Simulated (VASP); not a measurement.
Input of a VASP 6.6.1 run:

The input INCAR:

```
PREC = Accurate
ENCUT = 600
EDIFF = 1E-7
ISMEAR = -1
SIGMA = 0.05
LREAL = False
LASPH = True
NELM = 80
ALGO = Fast
ISIF = 3
LWAVE = False
LCHARG = False
GGA = PS
IBRION = 2
NSW = 60
EDIFFG = -0.005
```

Contents of KPOINTS:

```
Automatic mesh
0
Gamma
  7 7 3
```

POSCAR

```
CuPt
1.0
    2.7726100000      0.0000000000      0.0000000000
    0.0000000000      2.7726100000      0.0000000000
    0.0000000000      0.0000000000      7.1964000000
Cu Pt
2 2
Direct
    0.0000000000      0.5000000000      0.3897100000
    0.5000000000      0.0000000000      0.6102900000
    0.0000000000      0.5000000000      0.8575600000
    0.5000000000      0.0000000000      0.1424400000
```

Potentials or basis: VASP PAW PBE potentials, release 64 (Cu, Pt).

Command:

```bash
$ cat potpaw_PBE.64/Cu/POTCAR potpaw_PBE.64/Pt/POTCAR > POTCAR
$ mpirun -np 1 vasp_std > vasp.out
```

(1) What does it give for the band gap on the k mesh?

(2) Estimate the space group after relaxing (to 0.05 Å).

(3) Predict the relaxed cell.

(4) Estimate the relaxed volume.

Answers

(1) none (metal or under the smearing width).

(2) P4/nmm (No. 129).

(3) a = 2.713 Å, b = 2.713 Å, c = 7.193 Å, α = 90.00°, β = 90.00°, γ = 90.00°.

(4) 13.24 Å³/atom.

Caveat: the PAW data sets were made with another functional, which shifts forces and pressure a little.

Timing: the PBEsol cell relaxation behind this (4 atoms in its input) took 4.9 min of wall time on one MPI rank of AMD EPYC 9R45 (Zen 5). The host was shared, so the time is rough.
